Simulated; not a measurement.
**Structure optimisation: cadmium, simple cubic**

Theory: DFT, RPBE, plane waves (420 eV) with PAW, scalar-relativistic. (PAW data from PBE, frozen cores regenerated.)

k-point mesh 11×11×11, Fermi-Dirac smearing 0.1 eV, no spin polarisation. Cell and atoms relax.

Starting structure:

```yaml
crystal:
  lattice:
    - [2.85668, 0.00000, 0.00000]
    - [0.00000, 2.85668, 0.00000]
    - [0.00000, 0.00000, 2.85668]
  atoms:
    - { symbol: Cd, position: [0.00000, 0.00000, 0.00000] }
```

Q: The pressure at the start is 9.0 GPa. By how much does the volume change?

A: From 23.31 to 28.85 Å³ per atom, 23.7 %. The final cell has a = 3.067 Å.

Q: How much energy does the relaxation gain?

A: 120.8 meV per atom.

Timing: the RPBE relaxation behind this took 4.3 s on 2 threads (processor not recorded). The program was a development build.
